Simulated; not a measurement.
# PrS in the rocksalt structure

Method: PBE+U (U_eff = 6 eV on Pr 4f), scalar-relativistic; collinear spin; PAW, 420 eV, Γ-centred 8×8×8 mesh, 0.05 eV Gaussian smearing; PAW files: the program's generated set soft_2.

```yaml
crystal:
  lattice:
    - [0.00000, 2.89745, 2.89745]
    - [2.89745, 0.00000, 2.89745]
    - [2.89745, 2.89745, 0.00000]
  atoms:
    - { symbol: Pr, position: [0.50000, 0.50000, 0.50000] }
    - { symbol: S, position: [0.00000, 0.00000, 0.00000] }
```

The start was a prototype's sites filled with these elements; the Crystallography Open Database holds the compound in this structure.

Magnetic state: ferromagnetic, site spin moments Pr 2.02 μB.

The cell is relaxed to zero pressure at this level.

The electronic state has lower symmetry than the lattice and leaves a non-hydrostatic stress of up to 0.4 GPa in this cell.

Path: Γ–X–U | K–Γ–L–W–X, with Γ = (0.000, 0.000, 0.000), X = (0.500, 0.000, 0.500), U = (0.625, 0.250, 0.625), K = (0.375, 0.375, 0.750), L = (0.500, 0.500, 0.500), W = (0.500, 0.250, 0.750) in reciprocal vectors of the calculation's cell.

Bands as a text map, energy in eV from the Fermi level (dashes), each leg drawn with the same width, + spin up, o spin down, # both:
```
  2.86 |oooo+#ooooo   #++#ooooooooo   oooo#oooooo###oooo
  2.57 |oooo#oooooo#oooo#o#ooooooo#ooo####ooooooooo#oooo
  2.29 |###+#oooo##oooooo##########oo#####oooo##oo#o#ooo
  2.00 | + +##++++++++#+##o  #    o++####+#+++  ++#+++++
  1.71 |+#+##++++++++++++#+#+#+++##+# +++o ++++++#++++++
  1.43 |#+##+++++++++++++o#+#+####+++#   +##++   +++++++
  1.14 |#o#+++++++++++++++#++#####+#+++++++##+++#+++++++
  0.86 |o+#              ++o++#oo+ +o+     +#ooo+       
  0.57 |+++               +#oo+++ o#+       ++++o       
  0.29 |oo              o  +##oooo#+            +       
  0.00 |o#--------------+---++ooo++--------------o------
 -0.29 |++            oo     +++++               +      
 -0.57 |  o           ++                          o     
 -0.86 |  +o         #                            +     
 -1.14 |   +        #                              #    
 -1.43 |    o      #                                o   
 -1.71 |    +o   o#                                 +o  
 -2.00 |     +ooo+                                   +oo
 -2.29 |      +++                                     ++
 -2.57 |                                                
 -2.86 |                                                
 -3.14 |##   ++++             ###                     ++
 -3.43 | ####o####++         ##  #                  ++##
 -3.71 | #  ++   ##o+  +    ##   #                 ###  
 -4.00 |           #o#+ + o# o    #          ++ o##+o   
 -4.29 |      o###########+ #     ##       +############
 -4.57 |  #   +      #+## +#o       #     ###+    o     
 -4.86 |+  + #        o  ##   +++  #+######++ oooo      
        Γ      X      UK       Γ       L       W       X
```

**Question.** By these bands, is it a metal or an insulator, and if it has a gap, where are the band edges on this path?

**Answer.** A metal: bands cross the Fermi level.

Open d and f shells can converge to several self-consistent states; this is the one that the run reached. These numbers lack spin–orbit coupling. The order of the orbitals lowers the symmetry, along an axis that is one of several equivalent ones. Site moments are of spin, integrated over atomic spheres.

The open shells may stand above their lowest state, and forces and pressures are less sure for it.

Time and hardware: the run behind this (2 atoms in its input, 3 SCF iterations) needed 25 s (wall time) on 2 threads of Arm Neoverse V2, with a peak memory of 0.74 GiB. Command: `dft run input.yaml --threads 2 --pin off --max-ram 2662MiB --backend cpu --events-out ev --progress --plain --runs-dir out`. The host was shared, so the time is rough. The program was a development build.
